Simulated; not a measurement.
## Electric field gradients in CsTh3F13

The cell is a diffraction structure from the COD whose atoms were relaxed with PBE, the cell held.

```
Cs Th F
1.0
     8.18300    0.00000    0.00000
     0.00000    7.57800    0.00000
     0.00000    0.00000    8.62440
Cs Th F
2 6 26
Direct
  0.00000 0.60592 0.79383
  0.00000 0.39408 0.29383
  0.50000 0.38978 0.58547
  0.50000 0.61022 0.08547
  0.24839 0.10442 0.92388
  0.75161 0.89558 0.42388
  0.75161 0.10442 0.92388
  0.24839 0.89558 0.42388
  0.00000 0.94318 0.94006
  0.00000 0.05682 0.44006
  0.50000 0.13720 0.76663
  0.50000 0.86280 0.26663
  0.24615 0.32044 0.72863
  0.75385 0.67956 0.22863
  0.75385 0.32044 0.72863
  0.24615 0.67956 0.22863
  0.19812 0.04649 0.18649
  0.80188 0.95351 0.68649
  0.80188 0.04649 0.18649
  0.19812 0.95351 0.68649
  0.50000 0.10388 0.05035
  0.50000 0.89612 0.55035
  0.00000 0.26838 0.95599
  0.00000 0.73162 0.45599
  0.32924 0.80950 0.95172
  0.67076 0.19050 0.45172
  0.67076 0.80950 0.95172
  0.32924 0.19050 0.45172
  0.69449 0.61183 0.54157
  0.30551 0.38817 0.04157
  0.30551 0.61183 0.54157
  0.69449 0.38817 0.04157
  0.50000 0.46396 0.31972
  0.50000 0.53604 0.81972
```

Atom numbers follow the list; atoms alike are taken as one site, whose name carries the number of the first.

Level of theory: DFT, r2SCAN, plane waves and PAW, scalar-relativistic, 500 eV cutoff, Γ-centred 3×3×3 k-points, Fermi–Dirac smearing 0.02 eV.

V_zz is the principal component of the electric field gradient with the largest magnitude, η = (V_xx − V_yy)/V_zz and C_Q = eQV_zz/h. Directions are in the Cartesian axes of the cell vectors above, for the atom listed; none is given where the gradient is under 0.02 or η is above 0.95.

```csv
site,first atom,first shell,V_zz (10²¹ V/m²),η,"direction of V_zz (x, y, z)"
Cs,1,13 F at 2.85–3.68 Å; also 2 F at 4.13 Å,-9.90,0.36,0.00 1.00 0.01
Th3,3,9 F at 2.30–2.47 Å,-17.45,0.23,0.00 0.43 0.90
Th5,5,9 F at 2.33–2.48 Å,-11.60,0.98,–
F9,9,"2 Th at 2.38 Å, 1 Cs at 2.85 Å",4.20,0.72,1.00 0.00 0.00
F11,11,3 Th at 2.47–2.48 Å,-3.04,0.32,0.00 0.71 0.70
F13,13,"2 Th at 2.35–2.47 Å, angle 120°; also 1 Cs at 3.01 Å",4.35,0.71,-0.54 -0.52 0.67
F17,17,"2 Th at 2.34–2.38 Å, angle 153°; also 1 Cs at 3.23 Å",5.50,0.23,0.03 -0.41 0.91
F21,21,"2 Th at 2.33 Å, angle 124°",4.88,0.28,1.00 0.00 0.00
F23,23,"2 Th at 2.40 Å, angle 116°; also 2 Cs at 2.92–3.07 Å",3.13,0.58,1.00 0.00 0.00
F25,25,"2 Th at 2.34–2.36 Å, angle 146°",5.04,0.46,-0.43 0.85 -0.30
F29,29,"2 Th at 2.35–2.42 Å, angle 147°; also 1 Cs at 3.31 Å",5.07,0.29,0.47 0.85 -0.26
F33,33,"2 Th at 2.30–2.36 Å, angle 165°",5.76,0.16,0.00 -0.33 0.94
```

At F13, F17, F21, F23, F25 and F29 V_zz runs parallel to the line that joins its two neighbours (within 5°) in each case. At F11 V_zz stands upright on the plane through its three neighbours (within 9°). At F33 V_zz points along the line of its two bonds (within 2°).

Spin–orbit coupling is left out, which shifts gradients on Th by tens of per cent. Where η is near 1 the sign of V_zz means little.

Time and hardware: the run behind this (34 atoms in its input) needed 5.2 min of wall time on one thread of Arm Neoverse V1. The command was `dft run input.yaml --threads 1 --pin off --max-ram 3072MiB --backend cpu --events-out ev --progress --plain --runs-dir out`. The host was shared, and the program was a development build.
